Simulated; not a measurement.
A crystal relaxed with r2SCAN has space group F-43m (No. 216) and a = 5.348 Å.

| atom | site | x | y | z |
| --- | --- | --- | --- | --- |
| Ag | 4a | 0.0000 | 0.0000 | 0.0000 |
| Xx | 4d | 0.2500 | 0.2500 | 0.7500 |

The r2SCAN gap is direct at Γ: 0.41 eV. With HSE06 the gap is 1.89 eV and direct, at Γ. The PBE gap is direct at Γ: 0.07 eV. (This is within a few times the smearing of 0.02 eV, so the filling near the edges can be smeared.) Meshes: r2SCAN 8×8×8, HSE06 6×6×6, PBE 8×8×8.

**Question.** Which element is Xx?
A. H
B. Cl
C. F
D. I

**Answer.** C. Xx is F: zincblende AgF. Ag is surrounded by 4 F at 2.32 Å; F is surrounded by 4 Ag at 2.32 Å.

All values are calculated for a non-magnetic cell, which may be hypothetical.

Spin-orbit coupling is left out.

Gaps or overlaps of about a tenth of an eV are at the limit of these meshes: between the points read a gap can be smaller or closed.

The meshes of the hybrids are coarse, so their gaps aren't converged to the digits shown.

Run times: 7 timed runs behind this (inputs of 2 atoms) needed 1.7 to 34 s of wall time each (median 12 s), on 2 threads of Arm Neoverse V2. Of these: PBE band structure, 2.1 s; HSE06 single point, 34 s. Each time covers all that its run computed. The hosts were shared with other jobs. The program was a development build.
